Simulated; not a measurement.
Relaxing ytterbium (A15)

Level of theory: DFT, PBE, plane waves (420 eV) with PAW, scalar-relativistic.

k-point mesh 4×4×4, Fermi-Dirac smearing 0.1 eV, no spin polarisation. Cell and atoms relax.

Starting structure:

```yaml
crystal:
  lattice:
    - [6.9121788639, 0.0, 0.0]
    - [0.0, 6.9121788639, 0.0]
    - [0.0, 0.0, 6.9121788639]
  atoms:
    - { symbol: Yb, position: [0.0, 0.0, 0.0] }
    - { symbol: Yb, position: [0.5, 0.5, 0.5] }
    - { symbol: Yb, position: [0.25, 0.0, 0.5] }
    - { symbol: Yb, position: [0.75, 0.0, 0.5] }
    - { symbol: Yb, position: [0.5, 0.25, 0.0] }
    - { symbol: Yb, position: [0.5, 0.75, 0.0] }
    - { symbol: Yb, position: [0.0, 0.5, 0.25] }
    - { symbol: Yb, position: [0.0, 0.5, 0.75] }
hamiltonian:
  xc: pbe
  pseudopotentials:
    kind: paw
    paw:
      Yb: "pseudopotentials/Yb.paw"
basis:
  ecutwfc: 420
  fft_grid_basis: typed
kpoints:
  mp_grid: { grid: [4, 4, 4], shift: [0, 0, 0] }
magnetization:
  spin_polarized: false
scf:
  occupations: { method: fermi_dirac, width: 0.1 }
relax:
  max_steps: 60
  f_tol: 0.01
  cell: {}
```

Q: What cell does the relaxation end in?

A: Pm-3n with a = 6.620 Å; 36.26 Å³ per atom against 41.28 at the start (-12.2 %).

Q: How much energy does the relaxation gain?

A: 32.5 meV per atom.

Timing: the PBE relaxation behind this (8 atoms in its input) took 2.1 min (wall time) on 2 threads (processor not recorded). The program was a development build.
